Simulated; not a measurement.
Theory: DFT PBE, scalar-relativistic, plane waves, PAW. Settings: cutoff 420 eV, Γ-centred meshes spaced at most about 0.3 Å⁻¹, and about 0.25 Å⁻¹ or finer for metals (2π included), Gaussian smearing. No spin polarisation in the final relaxations.

Temperature and zero-point effects are left out.

Two forms of LuSb were relaxed alike.

A.

Space group Pm-3m (No. 221). a = 3.739 Å, b = 3.739 Å, c = 3.739 Å, α = 90.00°, β = 90.00°, γ = 90.00°
```
atom  site  symmetry       x       y       z
  Lu    1b      m-3m  0.5000  0.5000  0.5000
  Sb    1a      m-3m  0.0000  0.0000  0.0000
```

B.

Space group I4_1/amd:1 (No. 141). a = 4.359 Å, b = 4.359 Å, c = 10.856 Å, α = 90.00°, β = 90.00°, γ = 90.00°
```tsv
atom	site	symmetry	x	y	z
Lu	4a	-4m2	0.0000	0.0000	0.0000
Sb	4b	-4m2	0.5000	0.5000	0.0000
```

Question: Which would you expect to be lower, and how large is the difference?

Answer: B is lower, by 62 meV/atom. A has the caesium chloride type, space group Pm-3m (No. 221), 26.1 Å³/atom and no gap on its mesh; B has space group I4_1/amd (No. 141), 25.8 Å³/atom and no gap. Counting Sb atoms around Lu (those within 1.25 times the shortest such distance or 1.15 times the sum of covalent radii; a plus sign parts nearer from farther groups), A has Lu 8 and B has Lu 4+4. Both come from invented guesses.

These runs have no spin–orbit coupling, which can matter for Sb. Cells relaxed within their symmetry can be saddle points.

Run times: of two of the runs behind this (PBE cell relaxation; inputs of 2 to 4 atoms), the shorter took 68 s of wall time and the longer 14 min, on one thread of Arm Neoverse V1. Launch command: `dft run input.yaml --threads 1 --pin off --max-ram 2560MiB --backend cpu --events-out ev --progress --plain --runs-dir out`. The hosts were shared, so the times are rough. The program was a development build.
